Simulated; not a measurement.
All numbers below come from an electronic-structure code, DFT PBE, scalar-relativistic, plane waves, PAW. Settings: cutoff 420 eV, Γ-centred meshes spaced at most about 0.3 Å⁻¹, and about 0.25 Å⁻¹ or finer for metals (2π included), Gaussian smearing. No spin polarisation in the final relaxations.

These are static total energies at zero pressure.

Compare these two cells of In₂Se₃, each relaxed at this level.

A.

```xyz
5
Lattice="2.7713 -5.4960 0.0000 2.7713 5.4960 0.0000 0.0000 0.0000 6.0180" Properties=species:S:1:pos:R:3 pbc="T T T"
In    0.0000    0.0000    0.0000
In    0.0000    0.0000    3.0090
Se    2.7713    0.0000    3.0090
Se    2.7713    2.7433    3.0090
Se    2.7713   -2.7433    3.0090
```

B.

```xyz
5
Lattice="5.2263 0.0000 0.0000 -2.6131 4.5261 0.0000 0.0000 0.0000 5.8335" Properties=species:S:1:pos:R:3 pbc="T T T"
In    0.0000    3.0174    0.0000
In    2.6131    1.5087    0.0000
Se    0.0000    3.0174    2.9167
Se    2.6131    1.5087    2.9167
Se    0.0000    0.0000    0.0000
```

Problem. Which is lower in energy, and by how much?

Solution. They are level within the accuracy (under 1 meV/atom apart). A has space group Cmmm (No. 65), 36.7 Å³/atom and no gap on its mesh; B has space group P6/mmm (No. 191), 27.6 Å³/atom and no gap. Counting Se atoms around In (those within 1.25 times the shortest such distance or 1.15 times the sum of covalent radii; a plus sign parts nearer from farther groups; the shortest distance is added where it exceeds 1.18 times the sum of covalent radii; a slash parts the counts of unlike sites), A has In 4/8+8 from 4.1 Å and B has In 5. Even the lower one lies +0.08 eV/atom against the reference forms of the elements (uncorrected), so neither is stable at this level. In A, around In on its first site lie 2 In at 3.01 Å; In on its second site has 4 Se at 2.75–2.77 Å and 2 In at 3.01 Å; Se on a site of symmetry mmm has 2 Se at 2.74 Å and 2 In at 2.77 Å; 1 more site not described. In B, around In lie 5 Se at 2.92–3.02 Å and 3 In at 3.02 Å; Se on a site of symmetry -6m2 has 2 In at 2.92 Å and 3 Se at 3.02 Å; around Se on a site of symmetry 6/mmm lie 6 In at 3.02 Å. Both come from invented guesses. The part of the Crystallography Open Database at hand lists In2Se3 in space groups No. 160, 166, 169; no cell shown has one of them.

The k mesh leaves some 4 meV/atom of noise in the energy of each metallic cell. A magnetic state wasn't ruled out in cells without spin, among them Cmmm, P6/mmm. Cells relaxed within their symmetry can be saddle points.

The tie in energy probably reflects two different compromises rather than any structural kinship. In₂Se₃ is normally a semiconductor, with In(III) bonded to selenide ions and both closed-shell. Neither cell achieves this separation. In A, one indium has only indium as close neighbours, while selenium atoms approach each other at 2.74 Å, longer than a normal single bond and suggestive of weak, delocalised Se–Se bonding. B packs the atoms more densely, but its In–Se contacts are stretched and compete with In–In and Se–Se contacts. Incomplete charge transfer and broad, overlapping bands are therefore a plausible origin of the missing gaps.

The positive formation energy conflicts with the known stability of indium selenide, most likely because of these unfavourable arrangements; it says nothing against the compound itself. Since B has much the smaller volume, compression should favour it over A. Dispersion, absent from plain PBE, would probably also favour the denser cell, so the tie needn't survive a change of functional.

Time and hardware: of two of the runs behind this (PBE cell relaxation; inputs of 5 atoms), the shorter took 95 s of wall time and the longer 2 min, on one thread of AMD EPYC 7R13 (Zen 3). Launch command: `dft run input.yaml --threads 1 --pin off --max-ram 2560MiB --backend cpu --events-out ev --progress --plain --runs-dir out`. The hosts were shared, and the program was a development build.
